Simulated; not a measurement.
Computed with DFT PBE, scalar-relativistic, plane waves, PAW. Each cell gets a short relaxation within its symmetry: 420 eV, a coarse mesh through Γ, smearing of 0.15 eV, at most 16 steps to 0.08 eV/Å and 0.8 GPa. Magnetic atoms start with parallel moments. Energies are free energies per atom, good to about 0.1 eV/atom between metallic cells, end volumes are rough, and groups of ends are read at 0.1 Å.

Two unrelaxed guesses for MnBr4:

A.

Space group Cmmm (No. 65). a = 8.323 Å, b = 8.740 Å, c = 3.737 Å, α = 90.00°, β = 90.00°, γ = 90.00°
| atom | site | symmetry | x | y | z |
| --- | --- | --- | --- | --- | --- |
| Mn | 2a | mmm | 0.0000 | 0.0000 | 0.0000 |
| Br | 4j | m2m | 0.5000 | 0.6894 | 0.5000 |
| Br | 4g | 2mm | 0.2852 | 0.0000 | 0.0000 |

B.

Space group P6_3/mmc (No. 194). a = 6.361 Å, b = 6.361 Å, c = 10.016 Å, α = 90.00°, β = 90.00°, γ = 120.00°
```csv
atom,site,symmetry,x,y,z
Mn,2c,-6m2,0.3333,0.6667,0.2500
Br,6g,.2/m.,0.5000,0.0000,0.0000
Br,2d,-6m2,0.3333,0.6667,0.7500
```

**Question.** Compare their energies before and after the relaxation.

**Answer.** As given, A is lower by 0.85 eV/atom. Relaxed, A is lower by 0.48 eV/atom, so the order holds. A goes from Cmmm at 27.2 Å³/atom to Cmmm at 32.6 Å³/atom and gains 0.02 eV/atom. B goes from P6_3/mmc at 35.1 Å³/atom to P6_3/mmc at 37.6 Å³/atom and gains 0.40 eV/atom. The closest pair in A goes from Mn–Br at 2.37 Å to Mn–Br at 2.39 Å. The closest pair in B goes from Mn–Br and Br–Br at 3.11 Å to Mn–Br and Br–Br at 2.90 Å. At the end: counting Br atoms around Mn (those within 1.25 times the shortest such distance or 1.15 times the sum of covalent radii), A and B both have Mn 6.

No dispersion correction is applied, so the spacing and binding between layers, chains or molecules are poorly described (Cmmm), and this can change margins and order among such cells. No Hubbard U is applied to the 3d shell of Mn. Other magnetic orders may lie lower.

Timing: of two of the runs behind this (PBE cell relaxation; inputs of 5 to 10 atoms), the shorter took 50 s of wall time and the longer 2.4 min, on one thread of Arm Neoverse N1. Launch command: `dft run input.yaml --threads 1 --pin off --max-ram 2560MiB --backend cpu --events-out ev --progress --plain --runs-dir out`. The hosts were shared, so the times are rough. The program was a development build.
